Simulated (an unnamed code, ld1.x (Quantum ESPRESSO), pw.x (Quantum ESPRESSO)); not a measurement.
pw.x on sc Os: one setting changed

Potential: norm-conserving RRKJ (Kleinman–Bylander form), ld1.x (Quantum ESPRESSO) 7.5, PBE; core [Xe] 4f14, reference 5d6 6s2 6p0; waves: 6s (bound): rc 3.54 bohr; 6p (bound, empty): rc 3.70 bohr; 5d (bound): rc 1.40 bohr; 5f channel at 0.2 Ry: rc 2.95 bohr; local part: all-electron potential smoothed inside 3.45 bohr (lloc = -1); core correction: Bessel-smoothed model core, default radius (core density twice the valence density); rho0 0.001.

The reference run (k-mesh 13³, cutoffs 120/480 Ry, Fermi–Dirac 0.01 Ry, mixing_beta 0.4, conv_thr 1e-9, no spin) gives 3.94 GPa at 16.741 Å³/atom, where all-electron LAPW gives 0.11 GPa. This run, with its own iteration cap, changes degauss to 1e-05, a wrong or extreme entry chosen on purpose.

```
&control
  calculation='scf', prefix='x', pseudo_dir='./', outdir='./tmp', tstress=.true., disk_io='none'
/
&system
  ibrav=0, nat=1, ntyp=1, ecutwfc=120, ecutrho=480, nbnd=11,
  occupations='smearing', smearing='fd', degauss=1e-05
/
&electrons
  conv_thr=1e-09, mixing_beta=0.4, electron_maxstep=70
/
ATOMIC_SPECIES
Os 1.0 Os.UPF
CELL_PARAMETERS angstrom
  2.55815663 0.00000000 0.00000000
  0.00000000 2.55815663 0.00000000
  0.00000000 0.00000000 2.55815663
ATOMIC_POSITIONS crystal
Os 0.0000 0.0000 0.0000
K_POINTS automatic
13 13 13 0 0 0
```

```bash
pw.x < Os.scf.in > Os.scf.out
```

How does the run end?

It converges in 8 iterations; the free energy moves by +42.9 meV/atom and the pressure by -0.72 GPa. With next to no smearing the run approaches the zero-width result on this mesh, which converges more slowly with k-points.

```
Message from routine setup:
     using ibrav=0 with symmetry is DISCOURAGED, use correct ibrav instead
     lattice parameter (alat)  =       4.8342  a.u.
     unit-cell volume          =     112.9739 (a.u.)^3
     number of electrons       =         8.00
     number of Kohn-Sham states=           11
     kinetic-energy cutoff     =     120.0000  Ry
     charge density cutoff     =     480.0000  Ry
     scf convergence threshold =      1.0E-09
     Exchange-correlation= PBE
     number of k points=    84  Fermi-Dirac smearing, width (Ry)=  0.0000
     iteration #  1     ecut=   120.00 Ry     beta= 0.40
     total energy              =     -65.33138553 Ry
     estimated scf accuracy    <       0.00905255 Ry
     iteration #  2     ecut=   120.00 Ry     beta= 0.40
     total energy              =     -65.33194692 Ry
     estimated scf accuracy    <       0.00123921 Ry
     iteration #  3     ecut=   120.00 Ry     beta= 0.40
     total energy              =     -65.33199783 Ry
     estimated scf accuracy    <       0.00017461 Ry
     iteration #  4     ecut=   120.00 Ry     beta= 0.40
     total energy              =     -65.33200023 Ry
     estimated scf accuracy    <       0.00000098 Ry
     iteration #  5     ecut=   120.00 Ry     beta= 0.40
     total energy              =     -65.33200048 Ry
     estimated scf accuracy    <       0.00000013 Ry
     iteration #  6     ecut=   120.00 Ry     beta= 0.40
     total energy              =     -65.33200048 Ry
     estimated scf accuracy    <       0.00000001 Ry
     iteration #  7     ecut=   120.00 Ry     beta= 0.40
     total energy              =     -65.33200049 Ry
     estimated scf accuracy    <          1.4E-09 Ry
     iteration #  8     ecut=   120.00 Ry     beta= 0.40
     the Fermi energy is    15.4524 ev
!    total energy              =     -65.33200049 Ry
     estimated scf accuracy    <          1.1E-11 Ry
     smearing contrib. (-TS)   =      -0.00000021 Ry
     The total energy is F=E-TS. E is the sum of the following terms:
     one-electron contribution =      13.79808509 Ry
     hartree contribution      =       1.87048787 Ry
     xc contribution           =     -43.43769630 Ry
     ewald contribution        =     -37.56287693 Ry
     convergence has been achieved in   8 iterations
          total   stress  (Ry/bohr**3)                   (kbar)     P=       32.20
     Message from routine punch:
     Nothing written, as per user request (disk_io='none')
```

The run took about 21 s on one core of a shared host (Neoverse-V2, 96 threads, 742 GiB, load 38).
